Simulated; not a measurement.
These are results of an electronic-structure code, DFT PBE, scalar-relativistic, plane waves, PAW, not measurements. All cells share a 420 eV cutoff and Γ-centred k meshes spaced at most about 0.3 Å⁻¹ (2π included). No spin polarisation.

These are static total energies at zero pressure.

Two forms of SrLiBr₃ were relaxed alike.

A.

```cif
data_structure
_symmetry_space_group_name_H-M 'Pmc2_1'
_symmetry_Int_Tables_number 26
_cell_length_a 4.4014
_cell_length_b 8.6383
_cell_length_c 8.2099
_cell_angle_alpha 90.000
_cell_angle_beta 90.000
_cell_angle_gamma 90.000
_cell_volume 312.14
loop_
_atom_site_label
_atom_site_type_symbol
_atom_site_symmetry_multiplicity
_atom_site_Wyckoff_symbol
_atom_site_fract_x
_atom_site_fract_y
_atom_site_fract_z
_atom_site_occupancy
Li1 Li 2 b 0.50000 0.38274 0.55361 1
Sr1 Sr 2 a 0.00000 0.89081 0.38190 1
Br1 Br 2 b 0.50000 0.62457 0.37056 1
Br2 Br 2 a 0.00000 0.24264 0.51628 1
Br3 Br 2 b 0.50000 0.92806 0.67756 1
```

B.

```cif
data_structure
_symmetry_space_group_name_H-M 'P4/mbm'
_symmetry_Int_Tables_number 127
_cell_length_a 7.3593
_cell_length_b 7.3593
_cell_length_c 5.1592
_cell_angle_alpha 90.000
_cell_angle_beta 90.000
_cell_angle_gamma 90.000
_cell_volume 279.42
loop_
_atom_site_label
_atom_site_type_symbol
_atom_site_symmetry_multiplicity
_atom_site_Wyckoff_symbol
_atom_site_fract_x
_atom_site_fract_y
_atom_site_fract_z
_atom_site_occupancy
Li1 Li 2 a 0.50000 0.50000 0.00000 1
Sr1 Sr 2 c 0.00000 0.50000 0.50000 1
Br1 Br 4 g 0.82523 0.32523 0.00000 1
Br2 Br 2 b 0.50000 0.50000 0.50000 1
```

Question: Which is lower in energy, and by how much?

Answer: A is lower, by 87 meV/atom. A has space group Pmc2_1 (No. 26), 31.2 Å³/atom and a gap of 4.26 eV on its mesh; B has space group P4/mbm (No. 127), 27.9 Å³/atom and a gap of 3.35 eV. Counting Br atoms around Li and Sr (those within 1.25 times the shortest such distance or 1.15 times the sum of covalent radii; a plus sign parts nearer from farther groups), A has Sr 8, Li 4 and B has Sr 4+4, Li 6. The lower one is the more open, so pressure narrows the difference. In A, Li is surrounded by 4 Br at 2.53–2.60 Å; Sr has 8 Br at 3.18–3.29 Å; around Br on its first site lie 2 Li at 2.57–2.60 Å, 2 Sr at 3.18 Å and 3 Br at 3.64–3.82 Å; 2 more sites not described. In B, Li is surrounded by 6 Br at 2.58–2.72 Å; Sr is surrounded by 4 Br at 3.16 Å and 4 Br at 3.68 Å; Br on a site of symmetry m2m has 2 Li at 2.72 Å and 2 Sr at 3.16 Å; 1 more site not described. Origin: A, invented, then shaken at random and relaxed again; B, invented. Shaken at random and relaxed again, B falls into A, 87 meV/atom lower, so it is a saddle point or a shallow minimum.

Kohn–Sham gaps at this level usually fall short of measured ones. Cells without such a test can be saddle points.
